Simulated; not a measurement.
Input

```yaml
crystal:
  lattice:
    - [2.1701297568, 0.0, 0.0]
    - [-1.0850648784, 1.8793874989, 0.0]
    - [0.0, 0.0, 3.4126972284]
  atoms:
    - { symbol: Be, position: [0.3333333333, 0.6666666667, 0.25] }
    - { symbol: Be, position: [0.6666666667, 0.3333333333, 0.75] }
hamiltonian:
  xc: r2scan
  pseudopotentials:
    kind: paw
    paw:
      Be: "pseudopotentials/Be.paw"
basis:
  ecutwfc: 500
  fft_grid_basis: typed
kpoints:
  mp_grid: { grid: [26, 26, 15], shift: [0, 0, 0] }
magnetization:
  spin_polarized: false
scf:
  occupations: { method: fermi_dirac, width: 0.1 }
output:
  stress: true
```

Output

```
Engine: dft, x86_64-unknown-linux-gnu
Pseudopotentials: kind: paw
Pseudopotential: Be, paw, valence charge 2, recommended cutoff 500 eV (meta_gga) 
Functional definition: r2SCAN
  parameter k0 = 0.174
  parameter k1 = 0.065
  parameter a1 = 4.9479
  exchange = r2scan_x(k0 = k0, k1 = k1, a1 = a1)
  correlation = r2scan_c
Crystal: 2 atoms, lattice volume = 13.919 Å³
Basis set: ecut = 500 eV, 337 PW (Γ), exchange–correlation on 64×64×100 points (64 copies of the dense FFT grid, shifted against one another)
Bands: 6, of which v1, the nominal top of the filled ones, is band 2 counted from 1 (1 counted from 0)
Symmetry: 24 space group operations
Space group: P63/mmc (ITA 194), of the structure as read, at distance tolerance 2.4e-5 Å
k-points: 560 of 10140
Non-local potential: Be, projectors of the file, l = 0: 2, l = 1: 2, l = 2: 1
PAW form: soft (Blöchl's): semilocal exchange-correlation on the pseudo side does not see the compensation charge
PAW frozen core: Be, regenerated for the run's functional (the file was generated under x = pbe(κ = 0.804, μ = 0.2195149727645171), c = pbe(β = 0.06672455060314922))
PAW one-centre angular grid: Be, 302 points (default); XC on 255 of its mesh's 2635 points in the sphere
Initial density: superposition of atomic densities (neutral atoms: chi_scale 0, normalization atom), corrected by the library's trained network
Initial wavefunctions: pseudopotential atomic-orbital guess
Functional: x = r2scan, c = r2scan; τ floored in thin density (d = 2e-4 eV/Å³)
SCF iter   1: F=—  HF=-186.565438 eV  |F-HF|=—  |Δ(HF+E_count)|=         —  Δρ=4.10e-3  dr2=1.59e-3  dr2_τ=7.74e-2  ethr=1.77e-3  ⟨swp⟩=5.5  Hψ=30436  notcnv=0
SCF iter   2: F=—  HF=-186.571585 eV  |F-HF|=—  |Δ(HF+E_count)|=   6.15e-3  Δρ=3.92e-3  dr2=1.52e-3  dr2_τ=6.74e-6  ethr=3.97e-5  ⟨swp⟩=2.0  Hψ=11200  notcnv=0
SCF iter   3: F=—  HF=-186.571459 eV  |F-HF|=—  |Δ(HF+E_count)|=   1.26e-4  Δρ=7.67e-4  dr2=5.36e-5  dr2_τ=5.45e-6  ethr=3.79e-5  ⟨swp⟩=1.0  Hψ=3360  notcnv=0
SCF iter   4: F=—  HF=-186.571454 eV  |F-HF|=—  |Δ(HF+E_count)|=   4.96e-6  Δρ=5.03e-4  dr2=2.59e-5  dr2_τ=8.49e-7  ethr=1.34e-6  ⟨swp⟩=1.0  Hψ=3364  notcnv=0
SCF iter   5: F=—  HF=-186.571448 eV  |F-HF|=—  |Δ(HF+E_count)|=   5.68e-6  Δρ=1.25e-4  dr2=1.64e-6  dr2_τ=7.31e-9  ethr=6.47e-7  ⟨swp⟩=1.0  Hψ=3360  notcnv=0
SCF iter   6: F=-186.571448 eV  HF=-186.571448 eV  |F-HF|=8.26e-9  |Δ(HF+E_count)|=   4.50e-7  Δρ=1.68e-5  dr2=2.96e-8  dr2_τ=1.35e-10  ethr=2.50e-9  ⟨swp⟩=3.0  Hψ=10644  notcnv=0
SCF 1 converged in 6 iterations: F = -186.571448 eV  dr2 = 2.96e-8
SCF converged after 6 iterations
Free energy (F): -186.571448 eV
Harris-Foulkes:  -186.571448 eV  (|F-HF|=8.26e-9)
Internal energy: -186.568994 eV  (E = F + TS)
E sigma→0 (E₀):  -186.570221 eV
Entropy (-TS):   -0.002454 eV (-1.227 meV/atom)
Fermi energy:    9.486566 eV
--- Per-component energies (eV) ---
  E_band       = 14.486798
  E_kinetic    = 45.384630
  E_local      = 7.305648  (includes V_loc(G=0)·N_el)
  E_nonlocal   = 9.112824
  E_hartree    = 0.108676
  E_xc         = -39.263142
  E_vxc        = -46.422310  (∫ρ·V_xc dr)
  E_paw        = -122.079687  (= ΣΔE_a)
  E_vpaw       = -2.945588  (= ΣTr[D̂ρ^β])
  E_aug_tail   = -0.000001  (compensation charges beyond the density's cutoff)
  E_vtau       = 1.834290  (kinetic-family band-sum trace: ∫τ·v_τ [+ j·A + Jᵃ·Aᵃ] dr)
  E_ewald      = -87.113888
  E_core_change = -0.024054  (= ΣΔE_core)
  E_smearing   = -0.002454  (= −TS)
  E_closure    = 0.000000  (closes the sum)
  Σ components = -186.571448   (vs F -186.571448, Δ=0.00e0)
--- Stress (GPa, compression-positive) ---
       18.339916      -0.000000       0.000000
       -0.000000      18.339916       0.000000
        0.000000       0.000000      22.313488
  P = ⅓ Tr σ = 19.6644 GPa (196.644 kbar)
```

Timing: the r2SCAN equation of state behind this (2 atoms in its input) took 12 s of wall time on one thread (processor not recorded). The program was a development build.
